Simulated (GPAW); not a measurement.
A run of GPAW 26.7.0 is set up as follows.

Contents of run.py:

```python
from ase import Atoms
from ase.calculators.mixing import SumCalculator
from ase.filters import FrechetCellFilter
from ase.io import write
from ase.optimize import BFGS
from dftd4.ase import DFTD4
from gpaw import GPAW, PW

atoms = Atoms(['Ga'],
              cell=[[2.71648, 0.0, 0.0],
                    [0.0, 2.71648, 0.0],
                    [0.0, 0.0, 2.71648]],
              scaled_positions=[[0.0, 0.0, 0.0]],
              pbc=True)

calc = GPAW(mode=PW(600),
            xc='RPBE',
            kpts={'size': (10, 10, 10), 'gamma': True},
            occupations={'name': 'fermi-dirac', 'width': 0.05},
            nbands=7,
            convergence={'density': 1e-05, 'forces': 0.0001},
            maxiter=150,
            txt='gpaw.txt')
atoms.calc = SumCalculator([calc, DFTD4(method='rpbe')])
opt = BFGS(FrechetCellFilter(atoms), trajectory='relax.traj', logfile='-')
done = opt.run(fmax=0.02, steps=60)
calc.write('gs.gpw')
write('result.traj', atoms)
print('Converged:', done)
print('Cell:', atoms.cell.cellpar().round(4))
print('Volume:', round(atoms.get_volume(), 4))
print(atoms.get_scaled_positions().round(5))
```

Potentials or basis: the program's PAW data sets (release 1.2.1) made for this functional, pw.

Command:

```console
$ OMP_NUM_THREADS=1 python run.py
```

Question: What does it give for the space group after relaxing (to 0.05 Å)?

Answer: Pm-3m (No. 221).

Question: Predict the relaxed volume.

Answer: 18.43 Å³/atom.

Step by step:
| step | energy change (eV) | largest force (eV/Å) | pressure (GPa) | volume (Å³) |
| --- | --- | --- | --- | --- |
| 1 | 0.0000 | 0.0000 | -4.39 | 20.05 |
| 2 | -0.0119 | 0.0000 | -3.51 | 19.58 |
| 3 | -0.0237 | 0.0000 | 1.76 | 18.00 |
| 4 | -0.0259 | 0.0000 | -0.19 | 18.48 |
| 5 | -0.0260 | 0.0000 | -0.01 | 18.43 |

Caveat: the real-space grid changes only in steps as the cell moves; pairwise dispersion overbinds metals, which lowers pressure and volume.

Run time: the RPBE+D4 cell relaxation behind this needed 13 s (wall time) on one thread of Intel Xeon 6975P-C (Granite Rapids). The host was shared with other jobs.
